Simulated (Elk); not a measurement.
# A metal with nuclear charge 19.28 (K–Ca)

Fractional nuclear charges stand for the mean of neighbouring elements (the virtual-crystal approximation); no such atom exists.

Elk 11.2.3 (with local patches), all-electron APW+lo, LDA, scalar-relativistic bands, R·Kmax = 7.5, lmax = 8, energies extrapolated to zero smearing, Fermi–Dirac smearing of 0.054 eV, spheres of 2.60 bohr, meshes bcc 11×11×11, fcc 11×11×11, hcp 10×10×6; all structures at 64.90 Å³/atom, hcp at c/a = 1.62. For eight real non-magnetic metals such differences agreed with a second LAPW code within 2 meV/atom on the same meshes, but the meshes themselves leave up to 10 meV/atom. N(EF) comes from the interpolated density of states. The volume was set, not relaxed.

```
structure  E − E(bcc, no spin) (meV/atom)  N(EF), interpolated DOS (states/eV/atom)
      bcc                             0.0                                         ?
      fcc                            -6.3                                      0.88
      hcp                            -5.4                                         ?
```

Problem. Fill in "N(EF), interpolated DOS (states/eV/atom)" for the row "hcp".

Solution. 0.86.

Problem. Give the missing entry: row "bcc", column "N(EF), interpolated DOS (states/eV/atom)".

Solution. 0.93.

Cost: 3 timed runs behind this took 15 to 56 s of wall time each, on one thread of Arm Neoverse N1. Launch command: `OMP_NUM_THREADS=1 elk`. The hosts were shared with other jobs, which can slow a run.
